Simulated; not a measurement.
## SrCaF4 (fluorite sites, P4/mmm): the band gap by level of theory

All numbers come from an electronic-structure code. These are computed values for a non-magnetic cell that may be hypothetical; none is a measurement.

The cell is a 6-atom cell of SrCaF4 built on the fluorite structure (relaxed group P4/mmm); cell and atoms were relaxed with r2SCAN. The symmetry is P4/mmm (No. 123, tetragonal); conventional cell a = 3.963 Å, c = 5.647 Å, 14.78 Å³ an atom. Sr has 8 F at 2.47 Å; F has 2 Ca at 2.39 Å and 2 Sr at 2.47 Å; Ca has 8 F at 2.39 Å.

```cif
data_structure
_symmetry_space_group_name_H-M 'P4/mmm'
_symmetry_Int_Tables_number 123
_cell_length_a 3.9633
_cell_length_b 3.9633
_cell_length_c 5.6465
_cell_angle_alpha 90.000
_cell_angle_beta 90.000
_cell_angle_gamma 90.000
_cell_volume 88.69
loop_
_atom_site_label
_atom_site_type_symbol
_atom_site_symmetry_multiplicity
_atom_site_Wyckoff_symbol
_atom_site_fract_x
_atom_site_fract_y
_atom_site_fract_z
_atom_site_occupancy
Sr1 Sr 1 a 0.00000 0.00000 0.00000 1
F1 F 4 i 0.00000 0.50000 0.73759 1
Ca1 Ca 1 d 0.50000 0.50000 0.50000 1
```

Relaxed lattice by functional, symmetry kept:
```json
{"functional": "PBE", "k mesh": "6×6×4", "a (Å)": "4.014", "c (Å)": "5.710", "volume (Å³/atom)": "15.33"}
{"functional": "r2SCAN", "k mesh": "6×6×4", "a (Å)": "3.963", "c (Å)": "5.647", "volume (Å³/atom)": "14.78"}
{"functional": "PBEsol", "k mesh": "6×6×4", "a (Å)": "3.947", "c (Å)": "5.618", "volume (Å³/atom)": "14.59"}
```

On this one geometry the levels give:

| level | k mesh | gap (eV) | kind | edges | least direct gap (eV) |
| --- | --- | --- | --- | --- | --- |
| PBE | 6×6×4 | 6.99 | indirect | M → Γ | 7.03 |
| PBE+SOC | 6×6×4 | 6.99 | indirect | M → Γ | 7.03 |
| r2SCAN | 6×6×4 | 7.60 | indirect | M → Γ | 7.64 |
| HSE06 | 4×4×4 | 9.06 | indirect | M → Γ | 9.09 |
| PBE0 | 4×4×4 | 9.83 | indirect | M → Γ | 9.85 |

PBE: smearing of 0.02 eV; the others have fixed occupations.
Wave cutoffs: 420 eV, 500 eV (r2SCAN).

HSE06 gives an indirect gap of 9.06 eV, from M to Γ; the least direct gap is 9.09 eV at Γ. Spin-orbit coupling changes the PBE gap by 0.00 eV, to 6.99 eV.

r2SCAN covers 30 % of the step from PBE to HSE06. For gaps to 0.1 eV, spin-orbit coupling (up to 0.01 eV here) can be left out. Direct and least gap lie within 0.04 eV at some levels, so the kind of gap isn't settled.

On the PBEsol cell (a = 3.947 Å, c = 5.618 Å), with PBEsol: All optical modes at Γ are real, from 145 to 371 cm⁻¹ without the longitudinal term; this says nothing of other wave vectors. With the long-range field the highest mode reaches 424 cm⁻¹. ε∞: 2.31 along all three axes, to this precision. With the ions relaxed, ε⁰ is 8.3 along x and y, 7.8 along z. Born charges, averaged over directions: Sr +2.42, F -1.20, Ca +2.39 e. The program notes that the ground state's band table doesn't vouch for all the bands that the response reads.

Only the levels marked +SOC include spin-orbit coupling.

The meshes of the hybrids are coarse, so their gaps aren't converged to the digits shown.

Timing: 9 timed runs behind this needed 3.9 to 51 s of wall time each (median 19 s), on 2 threads of AMD EPYC 7R13 (Zen 3), plus one NVIDIA H100 GPU for 4 of the runs. Of these: PBE band structure (6 atoms), 3.9 s on 2 threads; r2SCAN single point (6 atoms), 5.2 s on 2 threads; PBEsol relaxation (6 atoms), 14 s on 2 threads; r2SCAN relaxation (6 atoms), 19 s on 2 threads; PBEsol phonon run, 39 s on one NVIDIA H100 GPU, with 2 threads; HSE06 single point (6 atoms), 51 s on one NVIDIA H100 GPU, with 2 threads. This isn't a like-for-like benchmark. The hosts were shared, and the program was a development build.
